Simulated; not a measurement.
The calculation used an electronic-structure code, DFT PBE, scalar-relativistic, plane waves, PAW. Settings: cutoff 420 eV, Γ-centred meshes spaced at most about 0.3 Å⁻¹, and about 0.25 Å⁻¹ or finer for metals (2π included), Gaussian smearing. No spin polarisation.

Temperature and zero-point effects are left out.

Problem. Which of these relaxed structures of Zr3AlN4 is the lowest in energy?
A.

```cif
data_structure
_symmetry_space_group_name_H-M 'P4/mmm'
_symmetry_Int_Tables_number 123
_cell_length_a 3.1993
_cell_length_b 3.1993
_cell_length_c 8.9472
_cell_angle_alpha 90.000
_cell_angle_beta 90.000
_cell_angle_gamma 90.000
_cell_volume 91.58
loop_
_atom_site_label
_atom_site_type_symbol
_atom_site_symmetry_multiplicity
_atom_site_Wyckoff_symbol
_atom_site_fract_x
_atom_site_fract_y
_atom_site_fract_z
_atom_site_occupancy
Zr1 Zr 2 h 0.50000 0.50000 0.75160 1
Zr2 Zr 1 b 0.00000 0.00000 0.50000 1
Al1 Al 1 a 0.00000 0.00000 0.00000 1
N1 N 2 g 0.00000 0.00000 0.77421 1
N2 N 1 c 0.50000 0.50000 0.00000 1
N3 N 1 d 0.50000 0.50000 0.50000 1
```

B.

```cif
data_structure
_symmetry_space_group_name_H-M 'I-42m'
_symmetry_Int_Tables_number 121
_cell_length_a 4.8657
_cell_length_b 4.8657
_cell_length_c 9.5831
_cell_angle_alpha 90.000
_cell_angle_beta 90.000
_cell_angle_gamma 90.000
_cell_volume 226.88
loop_
_atom_site_label
_atom_site_type_symbol
_atom_site_symmetry_multiplicity
_atom_site_Wyckoff_symbol
_atom_site_fract_x
_atom_site_fract_y
_atom_site_fract_z
_atom_site_occupancy
Zr1 Zr 4 d 0.00000 0.50000 0.25000 1
Zr2 Zr 2 a 0.00000 0.00000 0.00000 1
Al1 Al 2 b 0.50000 0.50000 0.00000 1
N1 N 8 i 0.76857 0.23143 0.38373 1
```

Solution. A. The other, B, lies 253 meV/atom higher. Forms: A P4/mmm; B I-42m. Counting N atoms around Al and Zr (those within 1.25 times the shortest such distance or 1.15 times the sum of covalent radii, 1.27 where that leaves under three; a plus sign parts nearer from farther groups): A has Zr 6, Al 2+4; B has Zr 4, Al 4. Both come from invented guesses. The lowest form computed isn't among them: it has Zr and Al ordered on rock salt sites, space group R-3m (No. 166), 11.3 Å³/atom and lies 14 meV/atom below the best shown.

Cells relaxed within their symmetry can be saddle points. Some types were kept out of the candidates beforehand, so the set may lack a known form.
